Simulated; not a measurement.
# NaAlO2: a single-point run

Wanted: a converged single-point run for NaAlO2, and a check of what comes out. The structure is shown as the input types it. The cell is built on a prototype (ordering on rocksalt) and needn't be the phase found in nature.

Program: an electronic-structure code. Level of theory: density functional or hybrid calculation with the settings of its input, plane waves (as first typed). These are calculated values, not measurements.

3 further runs of the same task are left out: 3 that didn't finish.

**1. The structure to begin with**

It takes space group R-3m (No. 166, trigonal). The conventional cell has a = 2.865 Å, b = 2.865 Å, c = 15.841 Å, α = 90.00°, β = 90.00°, γ = 120.00°. Na (site symmetry -3m) is surrounded by 6 O at 2.33 Å. Al (site symmetry -3m) has 6 O at 1.93 Å as nearest neighbours. O (site symmetry 3m) is surrounded by 3 Al at 1.93 Å and 3 Na at 2.33 Å.

Coordinates:

```cif
data_structure
_symmetry_space_group_name_H-M 'P 1'
_symmetry_Int_Tables_number 1
_cell_length_a 5.5335
_cell_length_b 5.5335
_cell_length_c 5.5335
_cell_angle_alpha 30.009
_cell_angle_beta 30.009
_cell_angle_gamma 30.009
_cell_volume 37.54
loop_
_atom_site_label
_atom_site_type_symbol
_atom_site_fract_x
_atom_site_fract_y
_atom_site_fract_z
_atom_site_occupancy
Na1 Na 0.00000 0.00000 0.00000 1
Al1 Al 0.50000 0.50000 0.50000 1
O1 O 0.22982 0.22982 0.22982 1
O2 O 0.77018 0.77018 0.77018 1
```

**2. Running it**

Contents of input.yaml:

```yaml
crystal:
  lattice:
    - [1.4326273689, 0.8271277971, 5.280483565]
    - [-1.4326273689, 0.8271277971, 5.280483565]
    - [0.0, -1.6542555941, 5.280483565]
  atoms:
    - { symbol: Na, position: [1.0, 0.0, 0.0] }
    - { symbol: Al, position: [0.5, 0.5, 0.5] }
    - { symbol: O, position: [0.2298195268, 0.2298195268, 0.2298195268] }
    - { symbol: O, position: [0.7701804732, 0.7701804732, 0.7701804732] }
kpoints:
  mp_grid: { grid: [8, 8, 8] }
hamiltonian:
  xc: pbe
scf:
  occupations: { method: gaussian, width: 4 }
  n_extra_bands: 5
output:
  forces: true
  stress: true
  eigenvalues: true
```

The run is started by

```console
$ dft run input.yaml --threads 4 --pin off --max-ram 3686MiB --backend cpu --events-out ev --progress --plain --runs-dir out
```

What happens when this is run?

The program finished normally. It gives a pressure of 15 GPa, which is large; a structure far from rest gives such values too, whatever the setting.

The suspect setting: scf.occupations.method is gaussian; scf.occupations.width is 4. A smearing this wide moves electrons out of filled levels into empty ones.

The test: delete scf.occupations.width (the default then holds) and set scf.occupations.method to fixed.

Of two timed runs behind this (inputs of 4 atoms), the shorter needed 0.73 s of wall time and the longer 0.83 s, on 4 threads (processor not recorded). Among them: PBE single point, 0.73 s. The program was a development build.
